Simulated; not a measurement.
# PaSb (CsCl type): equation of state

How stiff is PaSb (CsCl type)? Energies and pressures are computed at volumes on both sides of the relaxed cell and fitted. The start comes from a prototype table, not from a measured structure.

Method: DFT r²SCAN, scalar-relativistic, plane waves, PAW.

## (1) The system as given

It takes space group Pm-3m (No. 221, cubic). The conventional cell has a = 3.783 Å, b = 3.783 Å, c = 3.783 Å, α = 90.00°, β = 90.00°, γ = 90.00°. Around Pa (site symmetry m-3m) lie 8 Sb at 3.28 Å. Around Sb (site symmetry m-3m) lie 8 Pa at 3.28 Å.

As a file:

```
Pa Sb
1.0
     3.78286    0.00000    0.00000
     0.00000    3.78286    0.00000
     0.00000    0.00000    3.78286
Pa Sb
1 1
Direct
  0.00000 0.00000 0.00000
  0.50000 0.50000 0.50000
```

This cell comes from an earlier session at r²SCAN: 27.066 Å³/atom at 0.00 GPa, on a 10×10×10 mesh.

Volume factors to run: 0.980, 1.020, 0.960, 1.040.

## (2) Scaling the volume by 0.980

Input file input.yaml:

```yaml
crystal:
  lattice:
    - [3.7574727876, 0.0, 0.0]
    - [0.0, 3.7574727876, 0.0]
    - [0.0, 0.0, 3.7574727876]
  atoms:
    - { symbol: Pa, position: [0.0, 0.0, 0.0], spin: 1.56 }
    - { symbol: Sb, position: [0.5, 0.5, 0.5] }
basis:
  ecutwfc: 500
  ecutrho_ratio: 4
kpoints:
  mp_grid: { grid: [10, 10, 10] }
hamiltonian:
  xc: r2scan
scf:
  occupations: { method: gaussian, width: 0.05 }
output:
  forces: true
  stress: true
  eigenvalues: true
  populations: true
magnetization:
  spin_polarized: true
```

On the command line:

```bash
$ dft run input.yaml --threads 2 --pin off --max-ram 3072MiB --backend cpu --events-out ev --progress --plain --runs-dir out
```

What it wrote (excerpt; [...] marks lines left out):

```text
Warning: RAYON_NUM_THREADS=2 ignored (pool sized by the plan → 2); use --threads N
Pa: projections on atomic orbitals take those of the free atom [Xe 4f14 5d10] 5f2 6s2 6p6 6d1 7s2, of charge +0.00 (hamiltonian.pseudopotentials.projection_atoms); the dataset's partial waves leave at most 6.5e-5 of an orbital's norm unspanned inside its sphere
band count auto-derived: 24 (N_el = 28.0; filled up to band 14; 19 by the electrons, moments and atoms)
[...]
Pseudopotentials: kind: paw
Pseudopotential: Pa, paw, valence charge 13, recommended cutoff 500 eV (meta_gga), Pa.paw
Pseudopotential: Sb, paw, valence charge 15, recommended cutoff 500 eV (meta_gga), Sb.paw
Functional definition: r2SCAN
[...]
Crystal: 2 atoms, lattice volume = 53.050 Å³
Basis set: ecut = 500 eV, 1357 PW (Γ), exchange–correlation on 120×120×120 points (64 copies of the dense FFT grid, shifted against one another)
Bands: 24, of which v1, the nominal top of the filled ones, is band 14 counted from 1 (13 counted from 0)
Symmetry: 48 space group operations
Space group: Pm-3m (ITA 221), of the structure as read, at distance tolerance 3.8e-5 Å
Magnetic group: BNS 221.92 (UNI 1594), of the structure as read, at distance tolerance 3.8e-5 Å
k-points: 56 of 1000
[...]
Starting moments: Σ|m| = 1.56 μB on 1 of 2 sites
[...]
spin=Collinear: Kerker preconditioning applied to the charge; magnetization (m = ρ↑ − ρ↓) channel mixes plain (no charge-response kernel on spin).
[...]
spin=Collinear: Kerker preconditioning applied to the charge; magnetization (m = ρ↑ − ρ↓) channel mixes plain (no charge-response kernel on spin).
[...]
SCF iter   4: F=-20157.848195 eV  HF=-20157.848195 eV  |F-HF|=5.31e-8  |Δ(HF+E_count)|=   2.34e-6  Δρ=7.75e-6 (↑7.75e-6 ↓6.51e-6)  dr2=4.42e-8  dr2_τ=1.22e-9  dr2_m=1.12e-8  M=1.845 μB ∫|m|=2.035 μB  ethr=3.57e-10  ⟨swp⟩=2.3  Hψ=17690  notcnv=0
[...]
SCF converged after 2 iterations
Magnetization: 1.8402 μB (14.9201 up, 13.0799 down)
Absolute magnetization: 2.0362 μB (∫|ρ↑−ρ↓|, with the PAW one-centre terms)
Spin contamination: 0.0329 ħ² per cell (⟨S²⟩ above its minimum at these occupations)
Per-site moments (μB) at R_I (Å): [(1.340828508754109, 1.3423025913372613), (-0.08493856304712312, 1.3423025913372613)]
Free energy (F): -20157.851738 eV
[...]
E sigma→0 (E₀):  -20157.850654 eV
Entropy (-TS):   -0.002168 eV (-1.084 meV/atom)
Fermi energy:    15.610282 eV
[...]
--- Forces (eV/Å), atoms counted from 1 ---
  atom   1  Pa     0.00000000     0.00000000     0.00000000
  atom   2  Sb     0.00000000     0.00000000     0.00000000
[...]
--- Stress (GPa, compression-positive) ---
        0.668432      -0.000000       0.000000
       -0.000000       1.337906       0.000000
        0.000000       0.000000       1.337906
  P = ⅓ Tr σ = 1.1147 GPa (11.147 kbar)
--- Band table (eV; the first three rows and the last of 252) ---
[... band rows left out ...]
[...]
--- Löwdin populations: 2 sites ---
  site symbol       q [e]    m [muB]
     0     Pa     13.2773     1.9988
     1     Sb     14.6762    -0.1674
  spilling = 0.001661 (of n_electrons = 28.000000)
```

It took 2.4 min on 2 threads of Arm Neoverse V2, shared host; peak memory 1.2 GiB.

Read off: volume 26.525 Å³/atom, pressure 1.11 GPa, no gap, moments in the atoms' spheres Pa 1.34; Sb -0.08 μB.

## (3) Volume × 1.020

Changes to input.yaml since step 2:

```diff
@@ -2,5 +2,5 @@
   lattice:
-    - [3.7574727876, 0.0, 0.0]
-    - [0.0, 3.7574727876, 0.0]
-    - [0.0, 0.0, 3.7574727876]
+    - [3.807914683, 0.0, 0.0]
+    - [0.0, 3.807914683, 0.0]
+    - [0.0, 0.0, 3.807914683]
   atoms:
```

On the command line:

```bash
$ dft run input.yaml --threads 2 --pin off --max-ram 3072MiB --backend cpu --events-out ev --progress --plain --runs-dir out
```

What it wrote (excerpt; [...] marks lines left out):

```text
Warning: RAYON_NUM_THREADS=2 ignored (pool sized by the plan → 2); use --threads N
Pa: projections on atomic orbitals take those of the free atom [Xe 4f14 5d10] 5f2 6s2 6p6 6d1 7s2, of charge +0.00 (hamiltonian.pseudopotentials.projection_atoms); the dataset's partial waves leave at most 6.5e-5 of an orbital's norm unspanned inside its sphere
band count auto-derived: 24 (N_el = 28.0; filled up to band 14; 19 by the electrons, moments and atoms)
[...]
[... 4 set-up lines as earlier in the session ...]
[...]
Crystal: 2 atoms, lattice volume = 55.216 Å³
Basis set: ecut = 500 eV, 1365 PW (Γ), exchange–correlation on 120×120×120 points (64 copies of the dense FFT grid, shifted against one another)
[...]
Absolute magnetization: 2.1329 μB (∫|ρ↑−ρ↓|, with the PAW one-centre terms)
Spin contamination: 0.0361 ħ² per cell (⟨S²⟩ above its minimum at these occupations)
Per-site moments (μB) at R_I (Å): [(1.4419743893545578, 1.3603222260052292), (-0.09232928617024955, 1.3603222260052292)]
Free energy (F): -20157.860259 eV
[...]
E sigma→0 (E₀):  -20157.858827 eV
Entropy (-TS):   -0.002863 eV (-1.431 meV/atom)
Fermi energy:    14.789814 eV
[...]
--- Forces (eV/Å), atoms counted from 1 ---
  atom   1  Pa     0.00000000    -0.00000000     0.00000000
  atom   2  Sb    -0.00000000     0.00000000     0.00000000
[...]
--- Stress (GPa, compression-positive) ---
       -0.385428      -0.000000       0.000000
       -0.000000      -2.269917       0.000000
        0.000000       0.000000      -2.269917
  P = ⅓ Tr σ = -1.6418 GPa (-16.418 kbar)
--- Band table (eV; the first three rows and the last of 252) ---
[... band rows left out ...]
[...]
--- Löwdin populations: 2 sites ---
  site symbol       q [e]    m [muB]
     0     Pa     13.1884     2.0879
     1     Sb     14.7651    -0.1746
  spilling = 0.001659 (of n_electrons = 28.000000)
```

It took 2.5 min on 2 threads of Arm Neoverse V2, shared host; peak memory 1.3 GiB.

In short: volume 27.608 Å³/atom, pressure -1.64 GPa, no gap, moments in the atoms' spheres Pa 1.44; Sb -0.09 μB.

## (4) Scaling the volume by 0.960

Changes to input.yaml since step 3:

```diff
@@ -2,7 +2,7 @@
   lattice:
-    - [3.807914683, 0.0, 0.0]
-    - [0.0, 3.807914683, 0.0]
-    - [0.0, 0.0, 3.807914683]
+    - [3.7317358649, 0.0, 0.0]
+    - [0.0, 3.7317358649, 0.0]
+    - [0.0, 0.0, 3.7317358649]
   atoms:
-    - { symbol: Pa, position: [0.0, 0.0, 0.0], spin: 1.56 }
+    - { symbol: Pa, position: [0.0, 0.0, 0.0], spin: 1.47 }
     - { symbol: Sb, position: [0.5, 0.5, 0.5] }
```

On the command line:

```bash
$ dft run input.yaml --threads 2 --pin off --max-ram 3072MiB --backend cpu --events-out ev --progress --plain --runs-dir out
```

What it wrote (excerpt; [...] marks lines left out):

```text
Warning: RAYON_NUM_THREADS=2 ignored (pool sized by the plan → 2); use --threads N
Pa: projections on atomic orbitals take those of the free atom [Xe 4f14 5d10] 5f2 6s2 6p6 6d1 7s2, of charge +0.00 (hamiltonian.pseudopotentials.projection_atoms); the dataset's partial waves leave at most 6.5e-5 of an orbital's norm unspanned inside its sphere
band count auto-derived: 24 (N_el = 28.0; filled up to band 14; 19 by the electrons, moments and atoms)
[...]
[... 4 set-up lines as earlier in the session ...]
[...]
Crystal: 2 atoms, lattice volume = 51.968 Å³
Basis set: ecut = 500 eV, 1357 PW (Γ), exchange–correlation on 120×120×120 points (64 copies of the dense FFT grid, shifted against one another)
[...]
Absolute magnetization: 1.9991 μB (∫|ρ↑−ρ↓|, with the PAW one-centre terms)
Spin contamination: 0.0311 ħ² per cell (⟨S²⟩ above its minimum at these occupations)
Per-site moments (μB) at R_I (Å): [(1.3115909801272232, 1.3331084494269687), (-0.07937019621099047, 1.3331084494269687)]
Free energy (F): -20157.837410 eV
[...]
E sigma→0 (E₀):  -20157.836229 eV
Entropy (-TS):   -0.002362 eV (-1.181 meV/atom)
Fermi energy:    15.995084 eV
[...]
--- Forces (eV/Å), atoms counted from 1 ---
  atom   1  Pa    -0.00000000     0.00000000     0.00000000
  atom   2  Sb    -0.00000000     0.00000000     0.00000000
[...]
--- Stress (GPa, compression-positive) ---
        2.763593      -0.000000       0.000000
       -0.000000       3.363149       0.000000
        0.000000       0.000000       3.363149
  P = ⅓ Tr σ = 3.1633 GPa (31.633 kbar)
--- Band table (eV; the first three rows and the last of 252) ---
[... band rows left out ...]
[...]
--- Löwdin populations: 2 sites ---
  site symbol       q [e]    m [muB]
     0     Pa     13.3128     1.9649
     1     Sb     14.6403    -0.1593
  spilling = 0.001672 (of n_electrons = 28.000000)
```

Run time: 2.4 min. Hardware: 2 threads of Arm Neoverse V2, shared host; peak memory 1.2 GiB.

This gives: volume 25.984 Å³/atom, pressure 3.16 GPa, no gap, moments in the atoms' spheres Pa 1.31; Sb -0.08 μB.

## (5) Volume × 1.040

Input file input.yaml:

```yaml
crystal:
  lattice:
    - [3.8326420946, 0.0, 0.0]
    - [0.0, 3.8326420946, 0.0]
    - [0.0, 0.0, 3.8326420946]
  atoms:
    - { symbol: Pa, position: [0.0, 0.0, 0.0], spin: 1.59 }
    - { symbol: Sb, position: [0.5, 0.5, 0.5] }
basis:
  ecutwfc: 500
  ecutrho_ratio: 4
kpoints:
  mp_grid: { grid: [10, 10, 10] }
hamiltonian:
  xc: r2scan
scf:
  occupations: { method: gaussian, width: 0.05 }
output:
  forces: true
  stress: true
  eigenvalues: true
  populations: true
  write_density: true
  write_potential: true
  elf: true
  volumetric_format: npy
magnetization:
  spin_polarized: true
```

On the command line:

```bash
$ dft run input.yaml --threads 2 --pin off --max-ram 3072MiB --backend cpu --events-out ev --progress --plain --runs-dir out
```

What it wrote (excerpt; [...] marks lines left out):

```text
Warning: RAYON_NUM_THREADS=2 ignored (pool sized by the plan → 2); use --threads N
Pa: projections on atomic orbitals take those of the free atom [Xe 4f14 5d10] 5f2 6s2 6p6 6d1 7s2, of charge +0.00 (hamiltonian.pseudopotentials.projection_atoms); the dataset's partial waves leave at most 6.5e-5 of an orbital's norm unspanned inside its sphere
band count auto-derived: 24 (N_el = 28.0; filled up to band 14; 19 by the electrons, moments and atoms)
[...]
[... 4 set-up lines as earlier in the session ...]
[...]
Crystal: 2 atoms, lattice volume = 56.298 Å³
Basis set: ecut = 500 eV, 1365 PW (Γ), exchange–correlation on 120×120×120 points (64 copies of the dense FFT grid, shifted against one another)
[...]
Absolute magnetization: 2.1604 μB (∫|ρ↑−ρ↓|, with the PAW one-centre terms)
Spin contamination: 0.0381 ħ² per cell (⟨S²⟩ above its minimum at these occupations)
Per-site moments (μB) at R_I (Å): [(1.4677879115811912, 1.369155734734096), (-0.0975362281935111, 1.369155734734096)]
Free energy (F): -20157.844140 eV
[...]
E sigma→0 (E₀):  -20157.842701 eV
Entropy (-TS):   -0.002878 eV (-1.439 meV/atom)
Fermi energy:    14.434768 eV
[...]
--- Forces (eV/Å), atoms counted from 1 ---
  atom   1  Pa    -0.00000000    -0.00000000     0.00000000
  atom   2  Sb     0.00000000     0.00000000     0.00000000
[...]
--- Stress (GPa, compression-positive) ---
       -1.719978      -0.000000       0.000000
       -0.000000      -3.774749       0.000000
        0.000000       0.000000      -3.774749
  P = ⅓ Tr σ = -3.0898 GPa (-30.898 kbar)
--- Band table (eV; the first three rows and the last of 252) ---
[... band rows left out ...]
[...]
--- Löwdin populations: 2 sites ---
  site symbol       q [e]    m [muB]
     0     Pa     13.1555     2.1118
     1     Sb     14.7982    -0.1813
  spilling = 0.001654 (of n_electrons = 28.000000)
```

Wall time 2.6 min (2 threads of Arm Neoverse V2, shared host); peak memory 1.3 GiB.

Result: volume 28.149 Å³/atom, pressure -3.09 GPa, no gap, moments in the atoms' spheres Pa 1.47; Sb -0.10 μB.

Density in a lattice plane of the grid's cell (edges 3.83 and 3.83 Å, at 0.000 of the third edge), which holds Pa.

Ten even steps from ' ' (0.10 e/Å³) to '@' (2.31 e/Å³):
```
@@@@%%%%##**--::..              ..::--**##%%%%@@
%%%%%%%%##++--..                  ..--++##%%%%%%
%%%%##**++--::..                  ..::--++**##%%
####++==--::..                      ..::--==++##
====--::....                          ....::--==
::::....                                  ....::
                                                
                                                
                                                
                                                
                                                
                                                
                                                
::::....                                  ....::
====--::....                          ....::--==
####++==--::..                      ..::--==++##
%%%%##**++--::..                  ..::--++**##%%
%%%%%%%%##++--..                  ..--++##%%%%%%
@@@@%%%%##**--::..              ..::--**##%%%%@@
@@@@%%%%##**==::..              ..::==**##%%%%@@
```
Columns run along the first of these edges and rows up along the second, over one cell in 24 and 20 even steps from the bottom left corner. Atoms in the plane (fractional): Pa at (0.00, 0.00).

ELF in the same plane.

Ten even steps from '0' (0.00) to '9' (0.85):
```
001478763212221236787410
224688753212221235788642
776777642112221124677767
998765321112221112356789
998642111112221111124689
876421001112221110012467
654211011112221111011245
443221111122222111112234
544322112222222221122344
554432222222222222223445
544322112222222221122344
443221111122222111112234
654211011112221111011245
876421001112221110012467
998642111112221111124689
998765321112221112356789
776777642112221124677767
224688753212221235788642
001478763212221236787410
001367763222222236776310
```
Columns run along the first of these edges and rows up along the second, over one cell in 24 and 20 even steps from the bottom left corner. Atoms in the plane (fractional): Pa at (0.00, 0.00).

Both are smooth fields of the valence electrons: close to the nuclei they are not physical.

Spin density (up less down) in a lattice plane of the grid's cell (edges 3.83 and 3.83 Å, at 0.000 of the third edge), which holds Pa.

Ten even steps from '0' (0.00 e/Å³) to '9' (0.94 e/Å³):
```
875421100000000000112457
553221100000000000112235
432100000000000000000123
331000000000000000000013
321000000000000000000012
211000000000000000000011
111000000000000000000011
111000000000000000000011
110000000000000000000001
110000000000000000000001
110000000000000000000001
111000000000000000000011
111000000000000000000011
211000000000000000000011
321000000000000000000012
331000000000000000000013
432100000000000000000123
553221100000000000112235
875421100000000000112457
986421000000000000012468
```
Columns run along the first of these edges and rows up along the second, over one cell in 24 and 20 even steps from the bottom left corner. Atoms in the plane (fractional): Pa at (0.00, 0.00).

Outside the cores ELF peaks at 0.62 beside Sb, off the lines to its neighbours, 1.4 Å from Sb; 0.47 between the atoms, 1.9 Å from Pa.

ELF in the plane through atom 1 (Pa) and two of its nearest Sb neighbours, 7.2 Å on a side, that atom in the middle and its first bond to the right.

Values, 10 rows by 13 columns:
```
0.74 0.21 0.61 0.32 0.06 0.21 0.52 0.23 0.47 0.61 0.44 0.75 0.21
0.69 0.16 0.58 0.27 0.01 0.14 0.51 0.29 0.68 0.49 0.20 0.70 0.18
0.17 0.13 0.30 0.52 0.48 0.57 0.51 0.27 0.18 0.45 0.61 0.20 0.12
0.56 0.53 0.44 0.19 0.14 0.27 0.50 0.27 0.18 0.31 0.53 0.57 0.53
0.06 0.07 0.40 0.44 0.29 0.66 0.27 0.72 0.41 0.47 0.41 0.07 0.06
0.06 0.07 0.41 0.47 0.41 0.72 0.27 0.66 0.29 0.44 0.40 0.07 0.06
0.53 0.57 0.53 0.31 0.18 0.27 0.50 0.27 0.14 0.19 0.44 0.53 0.56
0.12 0.20 0.61 0.45 0.18 0.27 0.51 0.57 0.48 0.52 0.30 0.13 0.17
0.18 0.70 0.20 0.49 0.68 0.29 0.51 0.14 0.01 0.27 0.58 0.16 0.69
0.21 0.75 0.44 0.61 0.47 0.23 0.52 0.21 0.06 0.32 0.61 0.21 0.74
```
Atoms in the plane (Å from the middle): Sb (-1.1, 3.1), Pa (2.2, 3.1), Sb (3.3, 0.0), Sb (-3.3, 0.0), Pa (0.0, 0.0), Sb (1.1, -3.1), Pa (-2.2, -3.1).

## (6) Energy and pressure against volume

Energies have the smearing extrapolated to zero and count from the lowest point.

| volume (Å³/atom) | energy (meV/atom) | pressure (GPa) | gap (eV) | moment of atom 1 (μB) |
| --- | --- | --- | --- | --- |
| 25.984 | 14.03 | 3.16 | metal | 1.31 |
| 26.525 | 6.82 | 1.11 | metal | 1.34 |
| 27.066 | 0.00 | 0.00 | metal | 1.42 |
| 27.608 | 2.73 | -1.64 | metal | 1.44 |
| 28.149 | 10.79 | -3.09 | metal | 1.47 |

volume (Å³/atom), energy (meV/atom) and a bar:
```
    25.98       14.0 ##############################
    26.53        6.8 ###############
    27.07        0.0 
    27.61        2.7 ######
    28.15       10.8 #######################
```

## (7) Summary of results

| quantity | value |
| --- | --- |
| fit | poor, no modulus quoted |

**Reading.** The points don't follow one smooth curve, or give an unlikely pressure derivative, as when the electronic state or the structure changes between volumes; no modulus is quoted. These are values at 0 K without zero-point motion. Spin–orbit coupling is left out, though the cell holds Pa; in elements this heavy it can shift levels and gaps by tenths of an eV.
